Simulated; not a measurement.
Molecular dynamics on a 2×2×1 supercell (16 atoms) of CdSiN₂ (ordering on wurtzite), relaxed with r2SCAN. Forces come from PBEsol: a Langevin thermostat at fixed volume, 1700 K, steps of 1 fs. Spin polarisation is off, nuclei are classical, and the run is far too short for thermal averages. The structure comes from a prototype and may be hypothetical.

```yaml
crystal:
  lattice:
    - [6.2346461503, -1.0e-10, 0.0]
    - [-3.1173230751, 5.3993619498, 0.0]
    - [0.0, 0.0, 5.7445884073]
  atoms:
    - { symbol: Cd, position: [0.1666666667, 0.3333333333, 0.01073101] }
    - { symbol: Si, position: [0.3333333333, 0.1666666667, 0.5236034725] }
    - { symbol: "N", position: [0.1666666667, 0.3333333333, 0.4099277695] }
    - { symbol: "N", position: [0.3333333333, 0.1666666667, 0.805737748] }
    - { symbol: Cd, position: [0.1666666667, 0.8333333333, 0.01073101] }
    - { symbol: Si, position: [0.3333333333, 0.6666666667, 0.5236034725] }
    - { symbol: "N", position: [0.1666666667, 0.8333333333, 0.4099277695] }
    - { symbol: "N", position: [0.3333333333, 0.6666666667, 0.805737748] }
    - { symbol: Cd, position: [0.6666666667, 0.3333333333, 0.01073101] }
    - { symbol: Si, position: [0.8333333333, 0.1666666667, 0.5236034725] }
    - { symbol: "N", position: [0.6666666667, 0.3333333333, 0.4099277695] }
    - { symbol: "N", position: [0.8333333333, 0.1666666667, 0.805737748] }
    - { symbol: Cd, position: [0.6666666667, 0.8333333333, 0.01073101] }
    - { symbol: Si, position: [0.8333333333, 0.6666666667, 0.5236034725] }
    - { symbol: "N", position: [0.6666666667, 0.8333333333, 0.4099277695] }
    - { symbol: "N", position: [0.8333333333, 0.6666666667, 0.805737748] }
kpoints:
  mp_grid: { grid: [3, 3, 2] }
hamiltonian:
  xc: pbesol
scf:
  occupations: { method: fermi_dirac, width: 0.146 }
md:
  ensemble: nvt_langevin
  temperature: 1700
  timestep: 1.0
  n_steps: 40
  initial_velocities: maxwell_boltzmann
  seed: 2821
```

Command: `dft run input.yaml --threads 4 --pin off --max-ram 3686MiB --backend cpu --events-out ev --progress --plain --runs-dir out`.

Problem. It ran on 4 threads of Arm Neoverse N1, on a shared host, load about 0.9 per core. About how long did it take, and how much host memory at the peak?

Solution. About 3.4 min, with a peak of 0.75 GiB.

| step | t (fs) | T (K) | free energy F from step 0 (meV/atom) | kinetic energy (meV/atom) | largest force (eV/Å) |
| --- | --- | --- | --- | --- | --- |
| 0 | 0 | 1594 | 0.0 | 206.0 | 0.57 |
| 1 | 1 | 1596 | 2.6 | 206.3 | 1.32 |
| 2 | 2 | 1643 | 8.2 | 212.4 | 2.08 |
| 3 | 3 | 1678 | 16.6 | 216.9 | 2.75 |
| 4 | 4 | 1550 | 27.4 | 200.4 | 3.33 |
| 5 | 5 | 1522 | 39.3 | 196.7 | 3.77 |
| 6 | 6 | 1403 | 51.2 | 181.4 | 3.94 |
| 7 | 7 | 1406 | 62.7 | 181.7 | 3.80 |
| 8 | 8 | 1357 | 74.2 | 175.5 | 3.46 |
| 9 | 9 | 1236 | 85.8 | 159.7 | 3.95 |
| 10 | 10 | 1203 | 97.0 | 155.5 | 4.35 |
| 11 | 11 | 1143 | 108.2 | 147.8 | 4.66 |
| 12 | 12 | 1046 | 119.7 | 135.2 | 4.87 |
| 13 | 13 | 921 | 130.7 | 119.1 | 4.99 |
| 14 | 14 | 840 | 140.7 | 108.5 | 5.05 |
| 15 | 15 | 794 | 149.3 | 102.6 | 5.01 |
| 16 | 16 | 811 | 156.4 | 104.9 | 4.83 |
| 17 | 17 | 831 | 163.7 | 107.4 | 4.60 |
| 18 | 18 | 845 | 170.6 | 109.3 | 4.27 |
| 19 | 19 | 764 | 175.7 | 98.8 | 4.13 |
| 20 | 20 | 709 | 179.0 | 91.7 | 4.31 |
| 21 | 21 | 752 | 180.4 | 97.2 | 4.41 |
| 22 | 22 | 735 | 180.7 | 95.0 | 4.40 |
| 23 | 23 | 791 | 180.6 | 102.3 | 5.06 |
| 24 | 24 | 853 | 180.3 | 110.2 | 6.08 |
| 25 | 25 | 900 | 179.4 | 116.4 | 6.88 |
| 26 | 26 | 884 | 177.4 | 114.3 | 7.33 |
| 27 | 27 | 993 | 174.1 | 128.3 | 7.44 |
| 28 | 28 | 1059 | 170.2 | 136.9 | 7.25 |
| 29 | 29 | 1146 | 166.1 | 148.2 | 6.69 |
| 30 | 30 | 1260 | 162.0 | 162.9 | 5.78 |
| 31 | 31 | 1348 | 158.8 | 174.2 | 4.66 |
| 32 | 32 | 1412 | 157.7 | 182.5 | 3.60 |
| 33 | 33 | 1417 | 160.4 | 183.1 | 3.33 |
| 34 | 34 | 1358 | 167.0 | 175.5 | 4.01 |
| 35 | 35 | 1331 | 176.9 | 172.1 | 5.10 |
| 36 | 36 | 1155 | 188.3 | 149.3 | 6.17 |
| 37 | 37 | 1116 | 199.6 | 144.2 | 7.06 |
| 38 | 38 | 1062 | 210.1 | 137.3 | 7.76 |
| 39 | 39 | 999 | 218.5 | 129.1 | 8.39 |
| 40 | 40 | 1010 | 223.5 | 130.6 | 8.52 |

The temperature starts at 1594 K, is lowest at step 20 (709 K, 20 fs) and ends at 1010 K. The thermostat hasn't had time to restore it. The atoms start on their lattice sites with kinetic energy alone, so much of it first passes into potential energy. By the last step the atoms have moved 0.23 Å in the root mean square, the drift of the whole cell taken out, 0.47 Å at most.

Positions (Å) and forces (eV/Å) at step 40:
```
Cd   0.028   1.817   0.013    -1.187   0.005   0.353
Si   1.598   0.876   2.830    -0.144   0.404   0.101
N   -0.155   1.882   2.326     1.114  -1.146  -1.027
N    1.451   1.203   4.403     0.952  -1.117   1.515
Cd  -1.689   4.667   0.075     1.029   0.222  -1.081
Si   0.234   3.473   3.071    -3.114  -0.419   0.852
N   -1.564   4.485   2.248    -0.093   1.672   1.009
N   -0.140   3.633   4.654     0.140   0.564   1.100
Cd   3.230   1.709   0.071    -0.940   0.459  -0.093
Si   4.606   1.090   2.979    -0.553   1.086  -0.163
N    3.089   2.020   2.341     0.963  -2.915  -0.709
N    4.520   0.726   4.542     1.123  -0.026   0.690
Cd   1.652   4.399   0.161    -1.431   0.165  -0.298
Si   3.089   3.793   2.985     6.693  -3.326   4.081
N    1.658   4.079   2.485    -5.200   4.149  -4.565
N    3.127   3.574   4.710     0.650   0.222  -1.765
```
